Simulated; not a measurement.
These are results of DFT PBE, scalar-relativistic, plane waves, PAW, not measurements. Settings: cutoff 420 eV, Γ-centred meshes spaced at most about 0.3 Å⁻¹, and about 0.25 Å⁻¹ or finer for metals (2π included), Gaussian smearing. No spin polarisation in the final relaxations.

Temperature and zero-point effects are left out.

Compare these two cells of Al₃Cl, each relaxed at this level.

A.

Space group P6/mmm (No. 191). a = 5.710 Å, b = 5.710 Å, c = 2.963 Å, α = 90.00°, β = 90.00°, γ = 120.00°
```csv
atom,site,symmetry,x,y,z
Al,3f,mmm,0.5000,0.0000,0.0000
Cl,1b,6/mmm,0.0000,0.0000,0.5000
```

B.

Space group P4/mmm (No. 123). a = 5.020 Å, b = 5.020 Å, c = 2.955 Å, α = 90.00°, β = 90.00°, γ = 90.00°
| atom | site | symmetry | x | y | z |
| --- | --- | --- | --- | --- | --- |
| Al | 2e | mmm. | 0.0000 | 0.5000 | 0.5000 |
| Al | 1c | 4/mmm | 0.5000 | 0.5000 | 0.0000 |
| Cl | 1a | 4/mmm | 0.0000 | 0.0000 | 0.0000 |

Question: Which form is favoured at zero pressure, and by what margin per atom?

Answer: B is lower, by 259 meV/atom. A has space group P6/mmm (No. 191), 20.9 Å³/atom and no gap on its mesh; B has space group P4/mmm (No. 123), 18.6 Å³/atom and no gap. Counting Al atoms around Cl (those within 1.25 times the shortest such distance or 1.15 times the sum of covalent radii; a plus sign parts nearer from farther groups; the shortest distance is added where it is long for a bond), A has Cl 12 from 3.2 Å and B has Cl 8+4 from 2.9 Å. The denser one is the lower, and pressure would at first widen the difference. In A, Al is surrounded by 6 Al at 2.86–2.96 Å and 4 Cl at 3.22 Å; Cl is surrounded by 2 Cl at 2.96 Å and 12 Al at 3.22 Å (long contacts). In B, Al on a site of symmetry mmm is surrounded by 4 Cl at 2.91 Å, 6 Al at 2.91–2.96 Å and 4 Al at 3.55 Å; around Al on a site of symmetry 4/mmm lie 10 Al at 2.91–2.96 Å and 4 Cl at 3.55 Å; around Cl lie 8 Al at 2.91 Å, 2 Cl at 2.96 Å and 4 Al at 3.55 Å. Both come from invented guesses. A third cell relaxed alike, in P-6m2, lies 22 meV/atom below the lower of the two.

Cells relaxed within their symmetry can be saddle points.

Cost: 3 of the runs behind this (PBE cell relaxation; inputs of 4 atoms) took 27 to 71 s of wall time each, on one thread of Arm Neoverse V2. Launch command: `dft run input.yaml --threads 1 --pin off --max-ram 2560MiB --backend cpu --events-out ev --progress --plain --runs-dir out`. The hosts were shared, so the times are rough. The program was a development build.
